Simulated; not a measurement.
Theory: DFT PBE, scalar-relativistic, plane waves, PAW. All cells share a 420 eV cutoff and Γ-centred k meshes spaced about 0.3 Å⁻¹ or finer (0.25 for metals, 2π included). No spin polarisation.

Temperature and zero-point effects are left out.

Two relaxed structures of Te4W:

A. Space group Cmmm (No. 65), orthorhombic, a = 9.243 Å, b = 9.464 Å, c = 3.411 Å. Te on a site of symmetry m2m has 1 W at 2.69 Å; around Te on a site of symmetry 2mm lie 2 W at 2.71 Å; W is surrounded by 6 Te at 2.69–2.71 Å and 2 W at 3.41 Å.

B. Space group Immm (No. 71), orthorhombic, a = 3.296 Å, b = 8.151 Å, c = 11.158 Å. Around Te on a site of symmetry m2m lie 2 W at 2.69 Å; Te on a site of symmetry mm2 is surrounded by 1 W at 2.77 Å; W is surrounded by 6 Te at 2.69–2.77 Å and 2 W at 3.30 Å.

Question: Which would you expect to be lower, and how large is the difference?

Answer: B is lower, by 19 meV/atom. A has space group Cmmm (No. 65), 29.8 Å³/atom and no gap on its mesh; B has space group Immm (No. 71), 30.0 Å³/atom and no gap. Even the lower one lies +0.20 eV/atom against the reference forms of the elements (uncorrected), so neither is stable at this level. Both come from trial cells of a structure search, whose lowest cell (P-1, 30.8 Å³/atom) lies 184 meV/atom below the lower of the two.

The k mesh leaves some 4 meV/atom of noise in the energy of each metallic cell. No dispersion correction is applied, so the spacing and binding between layers, chains or molecules are poorly described (Cmmm), and this can change margins and order among such cells. Spin–orbit coupling, which can matter for Te and W, is left out. Cells relaxed within their symmetry can be saddle points. Some types were kept out of the candidates beforehand, so the set may lack a known form.

The two cells share much the same local motif: W bonded to Te and strung into evenly spaced rows along the short axis. Their small energy difference therefore probably reflects how these units pack and modest shifts in W–Te and W–W contacts, rather than a change in bonding type.

The larger penalty relative to the P-1 cell has a plausible electronic origin. Four telluride ions per W would require more electrons than a group 6 metal can supply, so Te must stay partly oxidised, normally by forming Te–Te bonds. Without enough such bonding, holes remain in the Te p band, consistent with the missing gap. The W–W contacts, at 3.41 and 3.30 Å, are too long for strong metal–metal bonds, and the one-W repeat along each row forbids pairing. Lower symmetry could allow both Te–Te bonding and W displacement, which suggests why the P-1 cell is favoured. Decomposition into the well-known ditelluride and elemental Te, the more demanding test for so Te-rich a composition, remains unexamined.

Run times: 3 of the runs behind this (PBE cell relaxation; inputs of 5 to 10 atoms) took 3.3 to 25 min of wall time each, on 1 to 4 threads of Intel Xeon at 2.7 GHz. Launch command of the longest: `dft run input.yaml --threads 1 --pin off --max-ram 2560MiB --backend cpu --events-out ev --progress --plain --runs-dir out`. The hosts were shared, so the times are rough. The program was a development build.
